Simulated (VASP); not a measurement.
**Cr: single point with r2SCAN**

Cr:

```
Cr
1.0
     2.48007    0.00000    0.00000
    -1.24004    2.14781    0.00000
     0.00000    0.00000    2.25372
Cr
1
Direct
  0.00000 0.00000 0.00000
```

The cell was built by a generator and needn't be a form met in nature.

```
Program             : VASP 6.6.1
Task                : single point
Functional          : r2SCAN
Potentials or basis : VASP PAW PBE potentials, release 64 (Cr_pv)
Cutoff              : 520 eV
k mesh              : 27 × 27 × 24
Occupations         : gaussian, width 0.1 eV
Spin                : no spin polarisation
```

- Pressure: 1.0 GPa
- Band gap on the k mesh: none (metal or under the smearing width)

Stress tensor (GPa, compression positive):
```
0.81 0.00 0.00
0.00 0.81 0.00
0.00 0.00 1.28
```

Levels at points of the mesh, in eV from the Fermi level:
| k point | band 2 | band 3 | band 4 | band 5 | band 6 | band 7 | band 8 | band 9 | band 10 | band 11 |
| --- | --- | --- | --- | --- | --- | --- | --- | --- | --- | --- |
| (0.00, 0.00, 0.00) | -44.20 | -44.03 | -8.20 | -3.73 | -0.66 | -0.66 | 2.92 | 2.92 | 3.62 | 19.76 |
| (0.00, 0.00, 0.50) | -44.06 | -44.06 | -3.41 | -0.75 | 0.03 | 0.03 | 0.59 | 0.59 | 3.59 | 8.59 |

It took 5.8 min on 1 thread of Intel(R) Xeon(R) Platinum 8259CL CPU @ 2.50GHz (Skylake/Cascade Lake) (shared host), peak memory 0.24 GiB.

Caveat: the PAW data sets were made with another functional, which shifts forces and pressure a little; the run has no spin polarisation. Spin polarisation is off, so any magnetic state and its effect on volume and gap are missing.
